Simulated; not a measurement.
The calculation used an electronic-structure code, DFT PBE, scalar-relativistic, plane waves, PAW. Settings: cutoff 420 eV, Γ-centred meshes spaced at most about 0.3 Å⁻¹, and about 0.25 Å⁻¹ or finer for metals (2π included), Gaussian smearing. No spin polarisation.

Each guess is relaxed in cell and atoms at zero pressure, on a coarse mesh first where it starts far from rest and then on a converged one. The steps can't lower the symmetry of the start, but it can rise. Energies are static (0 K, no zero-point motion).

Two unrelaxed guesses for Al3B2N:

Guess 1.

```xyz
6
Lattice="3.4278 0.0000 0.0000 0.0000 3.4278 0.0000 0.0000 0.0000 7.4465" Properties=species:S:1:pos:R:3 pbc="T T T"
Al    0.0000    0.0000    5.5460
Al    0.0000    0.0000    1.9005
Al    0.0000    0.0000    0.0000
B     0.0000    1.7139    3.7232
B     1.7139    0.0000    3.7232
N     0.0000    0.0000    3.7232
```

Guess 2.

```xyz
6
Lattice="3.2254 0.0000 0.0000 0.0000 3.2254 0.0000 0.0000 0.0000 7.9761" Properties=species:S:1:pos:R:3 pbc="T T T"
Al    0.0000    0.0000    0.0000
Al    0.0000    1.6127    3.9881
Al    1.6127    0.0000    3.9881
B     0.0000    1.6127    0.0000
B     1.6127    0.0000    0.0000
N     1.6127    1.6127    0.0000
```

Question: Where do they end, and which end is lower?

Answer: Guess 2 ends lower, by 88 meV/atom. Guess 1: P4/mmm at 14.6 Å³/atom → P4/mmm at 15.6 Å³/atom; Guess 2: P4/mmm at 13.8 Å³/atom → P4/mmm at 12.8 Å³/atom. Counting B or N atoms around Al (for each partner element, those within 1.25 times its shortest distance or 1.15 times the sum of covalent radii, where it is the nearest in units of that sum or under 1.3; the shortest distance is added where it is long for a bond; a slash parts the counts of unlike sites), the end of guess 1 has Al 1 from 2.9 Å/32 from 5.8 Å and the end of guess 2 has Al 2/4. End of guess 1. Conventional cell: a = 2.895 Å, c = 11.149 Å. Al on a site of symmetry 4mm is surrounded by 1 Al at 2.68 Å, 4 Al at 2.90 Å, 1 N at 2.90 Å and 4 B at 3.24 Å; B has 2 N at 1.45 Å, 4 B at 2.05 Å, 4 B at 2.90 Å, 4 N at 3.24 Å and 4 Al at 3.24 Å; N has 4 B at 1.45 Å, 4 N at 2.90 Å and 2 Al at 2.90 Å; 1 more site not described. End of guess 2. Conventional cell: a = 4.316 Å, c = 4.123 Å. Around Al on a site of symmetry 4/mmm lie 4 B at 2.16 Å; B is surrounded by 4 Al at 2.06–2.16 Å and 2 N at 2.16 Å; N has 4 B at 2.16 Å; 1 more site not described.

Ends held by symmetry can be saddle points. Neither end is the lowest form computed: that has space group R-3m (No. 166) and lies 0.86 eV/atom below the better end. Even the lowest of the cells shown lies +1.05 eV/atom against the elements. Weakly bound directions are ill-defined at this level, which has no dispersion term (P4/mmm at 15.6 Å³/atom), and this can change margins and order among such cells. Some types were kept out of the candidates beforehand, so the set may lack a known form.
